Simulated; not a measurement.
Level of theory: DFT PBE, scalar-relativistic, plane waves, PAW. All cells share a 420 eV cutoff and Γ-centred k meshes spaced at most about 0.3 Å⁻¹ (2π included). No spin polarisation.

Each guess is relaxed in cell and atoms at zero pressure, on a coarse mesh first where it starts far from rest and then on a converged one. The steps can't lower the symmetry of the start, but it can rise. Energies are static (0 K, no zero-point motion).

Two unrelaxed guesses for Lu₂NF₃:

Guess 1.

```yaml
crystal:
  lattice:
    - [3.45288, 0.00000, 0.00000]
    - [0.00000, 3.45288, 0.00000]
    - [0.00000, 0.00000, 7.62107]
  atoms:
    - { symbol: Lu, position: [0.00000, 0.50000, 0.73650] }
    - { symbol: Lu, position: [0.50000, 0.00000, 0.26350] }
    - { symbol: N, position: [0.00000, 0.00000, 0.00000] }
    - { symbol: F, position: [0.50000, 0.50000, 0.00000] }
    - { symbol: F, position: [0.00000, 0.50000, 0.38350] }
    - { symbol: F, position: [0.50000, 0.00000, 0.61650] }
```

Guess 2.

```yaml
crystal:
  lattice:
    - [4.24509, 0.00000, 0.00000]
    - [-2.12254, 3.67635, 0.00000]
    - [0.00000, 0.00000, 6.77949]
  atoms:
    - { symbol: Lu, position: [0.33333, 0.66667, 0.25534] }
    - { symbol: Lu, position: [0.66667, 0.33333, 0.74466] }
    - { symbol: N, position: [0.00000, 0.00000, 0.00000] }
    - { symbol: F, position: [0.33333, 0.66667, 0.64572] }
    - { symbol: F, position: [0.66667, 0.33333, 0.35428] }
    - { symbol: F, position: [0.00000, 0.00000, 0.50000] }
```

Problem. Which guess leads to the lower structure, and by how much?

Solution. Guess 1 ends lower, by 60 meV/atom. Guess 1: P-4m2 at 15.1 Å³/atom → P-4m2 at 14.1 Å³/atom; Guess 2: P-3m1 at 17.6 Å³/atom → P-3m1 at 12.3 Å³/atom. Counting F or N atoms around Lu (for each partner element, those within 1.25 times its shortest distance or 1.15 times the sum of covalent radii, where it is the nearest in units of that sum or under 1.3; a plus sign parts groups by distance over the sum of covalent radii), the end of guess 1 has Lu 5 and the end of guess 2 has Lu 6+3. End of guess 1. Conventional cell: a = 3.908 Å, c = 5.546 Å. Around Lu lie 3 F at 2.14–2.24 Å and 2 N at 2.24 Å; N is surrounded by 4 Lu at 2.24 Å; F on a site of symmetry -4m2 has 4 Lu at 2.24 Å; 1 more site not described. End of guess 2. Conventional cell: a = 3.638 Å, c = 6.452 Å. Around Lu lie 3 F at 2.19 Å, 3 N at 2.51 Å and 3 F at 2.80 Å; N is surrounded by 6 Lu at 2.51 Å and 6 F at 2.89 Å; around F on a site of symmetry 3m lie 3 Lu at 2.19 Å, 3 F at 2.44 Å and 3 N at 2.89 Å; 1 more site not described.

Ends held by symmetry can be saddle points.
